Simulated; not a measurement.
Level of theory: DFT PBE, scalar-relativistic, plane waves, PAW. Settings: cutoff 420 eV, Γ-centred meshes spaced at most about 0.3 Å⁻¹, and about 0.25 Å⁻¹ or finer for metals (2π included), Gaussian smearing. No spin polarisation in the final relaxations.

Temperature and zero-point effects are left out.

Two relaxed structures of Sn2SeS3:

A. Space group P-4m2 (No. 115), tetragonal, a = 3.845 Å, c = 9.027 Å. Around Sn lie 5 S at 2.77–2.80 Å, 2 S at 3.39 Å and 2 Se at 3.39 Å; around Se lie 4 S at 2.72 Å; S on a site of symmetry 2mm is surrounded by 5 Sn at 2.77–2.80 Å; around S on a site of symmetry -4m2 lie 4 Se at 2.72 Å.

B. Space group P6/mmm (No. 191), hexagonal, a = 7.004 Å, c = 3.508 Å. Sn is surrounded by 6 S at 2.68 Å; Se has 2 Se at 3.51 Å and 12 S at 3.92 Å (long against covalent radii, as for large ions); S is surrounded by 4 Sn at 2.68 Å, 6 S at 3.50–3.51 Å and 4 Se at 3.92 Å.

Question: Which form is favoured at zero pressure, and by what margin per atom?

Answer: A is lower, by 0.31 eV/atom. A has space group P-4m2 (No. 115), 22.2 Å³/atom and no gap on its mesh; B has space group P6/mmm (No. 191), 24.8 Å³/atom and no gap. Counting S or Se atoms around Sn (for each partner element, those within 1.25 times its shortest distance or 1.15 times the sum of covalent radii, where it is the nearest in units of that sum or under 1.3; a plus sign parts groups by distance over the sum of covalent radii), A has Sn 5+2 and B has Sn 6. Both come from invented guesses.

Weakly bound directions are ill-defined at this level, which has no dispersion term (P-4m2), and this can change margins and order among such cells. A magnetic state wasn't ruled out in cells without spin, among them P6/mmm. Cells relaxed within their symmetry can be saddle points.

Time and hardware: of two of the runs behind this (PBE cell relaxation; inputs of 6 atoms), the shorter needed 2.6 min of wall time and the longer 5.8 min, on one thread of Intel Xeon at 2.5 GHz (Skylake/Cascade Lake). Launch command: `dft run input.yaml --threads 1 --pin off --max-ram 2560MiB --backend cpu --events-out ev --progress --plain --runs-dir out`. The hosts were shared, so the times are rough. The program was a development build.
